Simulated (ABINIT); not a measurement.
A run of ABINIT 10.8.3 (patched build) is set up as follows.

The input run.abi:

```
pp_dirpath "./"
pseudos "Nb.GGA_PBE-JTH.xml, W.GGA_PBE-JTH.xml"

acell 3*1.0 Angstrom
rprim
     0.0000000000     2.6732835600     2.6732835600
     2.6732835600     0.0000000000     2.6732835600
     2.6732835600     2.6732835600     0.0000000000
ntypat 2
znucl 41 74
natom 2
typat 1 2
xred
     0.0000000000     0.0000000000     0.0000000000
     0.5000000000     0.5000000000     0.5000000000

ecut 16.0
pawecutdg 32.0
pawxcdev 0

kptopt 1
ngkpt 9 9 9
nshiftk 1
shiftk 0.0 0.0 0.0

ixc 11

nband 18
occopt 3
tsmear 0.05 eV

nstep 100
tolvrs 1.0e-9

iomode 3
prtwf 0
prteig 0
prtebands 0
enunit 1
prtden 1
prtvha 1
prtvclmb 1
prtpot 1
```

Potentials or basis: JTH PAW PBE v2.0.

Run with:

```console
$ abinit run.abi > log 2>&1
```

(1) What does it give for the pressure?

(2) Predict the band gap on the k mesh.

Results:

(1) 0.5 GPa.

(2) none (metal or under the smearing width).

A run of the PBE single point behind this (2 atoms in its input) took 18 s on one thread of Arm Neoverse V2. The host was shared with other jobs, which can slow a run.
